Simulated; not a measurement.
# Structure search for Tl2F

Theory: DFT PBE, scalar-relativistic, plane waves, PAW. Settings: cutoff 420 eV, Γ-centred meshes spaced at most about 0.3 Å⁻¹, and about 0.25 Å⁻¹ or finer for metals (2π included), Gaussian smearing. No spin polarisation.

The zero of energy is the elements' standard structures at the same level (F₂ as a molecule); no fitted shifts are applied.

All energies are static (0 K, no zero-point motion). Larger cells and other orderings weren't all tried, so the list isn't exhaustive. For metals, differences of a few meV/atom aren't resolved. Weakly bound directions are ill-defined at this level, which has no dispersion term (P6_3/mmc, P4/mmm at 44.1 Å³/atom), and this can change margins and order among such cells. Spin–orbit coupling, which can matter for Tl, is left out. In P4/mmm at 25.9 Å³/atom, P6/mmm at 29.7 Å³/atom, P6/mmm at 27.2 Å³/atom, P6/mmm at 25.8 Å³/atom an odd number of electrons in the primitive cell allows no gap without spin; a larger cell or a magnetic state could open one.

Invented guesses were relaxed alike, and ends that match in structure were merged. ΔE counts from the first row. Coordination counts F atoms around Tl (those within 1.25 times the shortest such distance or 1.15 times the sum of covalent radii, 1.27 where that leaves under three; the shortest distance is added where it exceeds 1.18 times the sum of covalent radii). The ends were matched against large subsets of the Crystallography Open Database and the Materials Project, so a missing match doesn't prove that a structure is unreported.

| # | reached from | type and space group | atoms | Å³/atom | coordination | ΔE (meV/atom) | gap on mesh (eV) | in databases |
| --- | --- | --- | --- | --- | --- | --- | --- | --- |
| 1 | random cell | P4/mmm (No. 123) | 3 | 25.9 | Tl 4 from 2.9 Å | 0 | 0.00 | no match |
| 2 | MgPb2 type (P6_3/mmc) | anti-2H molybdenite, P6_3/mmc (No. 194) | 6 | 25.0 | Tl 3 from 2.8 Å | 3 | 0.00 | no match |
| 3 | random cell | P6/mmm (No. 191) | 3 | 29.7 | Tl 1 | 52 | 0.00 | no match |
| 4 | random cell | cuprite, Pn-3m (No. 224) | 6 | 34.4 | Tl 2 from 2.6 Å | 98 | 0.00 | no match |
| 5 | random cell with space group Pmmm | P4/mmm (No. 123) | 6 | 44.1 | Tl 2 from 2.6 Å | 168 | 0.00 | no match |
| 6 | random cell | P6/mmm (No. 191) | 3 | 27.2 | Tl 3 from 3.0 Å | 242 | 0.00 | no match |
| 7 | EuHg2 type (P6/mmm) | P6/mmm (No. 191) | 3 | 25.8 | Tl 6 from 3.4 Å | 338 | 0.00 | no match |
| 8 | LaPt2 type (Fd-3m) | Fd-3m (No. 227) | 6 | 30.0 | Tl 6 from 3.7 Å | 467 | 0.00 | no match |

The first two are tied within the noise. The first: Space group P4/mmm (No. 123), tetragonal, a = 4.763 Å, c = 3.424 Å. Tl is surrounded by 4 F at 2.93 Å and 6 Tl at 3.37–3.42 Å; F has 8 Tl at 2.93 Å and 2 F at 3.42 Å (long against the sum of covalent radii). Its energy over the elements is −0.98 eV/atom. A negative formation energy is needed for stability but isn't enough: competing phases decide. An observed structure of this formula, if there is one, may be missing.

```
CELL_PARAMETERS angstrom
4.76255 0.00000 0.00000
0.00000 4.76255 0.00000
0.00000 0.00000 3.42417
ATOMIC_POSITIONS crystal
Tl 0.50000 0.00000 0.50000
Tl 0.00000 0.50000 0.50000
F 0.00000 0.00000 0.00000
```

The second: Space group P6_3/mmc (No. 194), hexagonal, a = 3.561 Å, c = 13.653 Å. Tl is surrounded by 3 F at 2.78 Å and 10 Tl at 3.56–3.75 Å; F is surrounded by 6 Tl at 2.78 Å. Counting F atoms around Tl, the first has Tl 4 from 2.9 Å and the second has Tl 3 from 2.8 Å. Cells relaxed within their symmetry can be saddle points.
